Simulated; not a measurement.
Space group P-6m2 (No. 187). a = 3.186 Å, b = 3.186 Å, c = 14.846 Å, α = 90.00°, β = 90.00°, γ = 120.00°
```tsv
atom	site	symmetry	x	y	z
Mo	1e	-6m2	0.6667	0.3333	0.0000
W	1d	-6m2	0.3333	0.6667	0.5000
S	2i	3m.	0.6667	0.3333	0.3941
S	2h	3m.	0.3333	0.6667	0.1052
```

Equation of state of this MoWS$_{4}$ structure (not necessarily the ground state), with shape and atoms relaxed at each volume where symmetry leaves them free. Theory: DFT PBE, scalar-relativistic, plane waves, PAW.

Plane waves to 420 eV, a k mesh through Γ of 12×12×2 on the computed 6-atom cell and Gaussian smearing (0.02 eV); no spin polarisation.

| V (Å³/atom) | E − E(largest V) (meV/atom) | P (GPa) | gap on mesh (eV) |
| --- | --- | --- | --- |
| 19.146 | 3.84 | 0.79 | 1.10 |
| 19.799 | 1.33 | 0.38 | 1.16 |
| 20.452 | 0.11 | 0.15 | 1.22 |
| 21.104 | -0.38 | 0.21 | 1.30 |
| 21.757 | -0.52 | 0.00 | 1.33 |
| 22.410 | -0.44 | -0.07 | 1.36 |
| 23.062 | -0.27 | -0.09 | 1.39 |
| 23.933 | 0.00 | -0.03 | 1.42 |

Task: Fit a third-order Birch–Murnaghan equation, E = E0 + (9V0B0/16)·[(x − 1)³B0' + (x − 1)²(6 − 4x)] with x = (V0/V)^(2/3), to E(V).

Result: V0 = 21.64 Å³/atom, B0 = 2 GPa, B0' = 23.3. B0' is unusual or poorly fixed by this range.

Spin-orbit coupling is left out, which matters for the bands of heavy elements. The cell holds layers, chains or molecules and no dispersion correction was added, so their binding is poorly described.

The cell was found from a structure generator's guess, not taken from experiment.

One of the runs behind this, the PBE cell relaxation (6 atoms in its input), took 16 s on one thread of Intel Xeon 6975P-C (Granite Rapids), with a peak memory of 0.46 GiB. Launch command: `dft run input.yaml --threads 1 --pin off --max-ram 2560MiB --backend cpu --events-out ev --progress --plain --runs-dir out`. The host was shared, and the program was a development build.
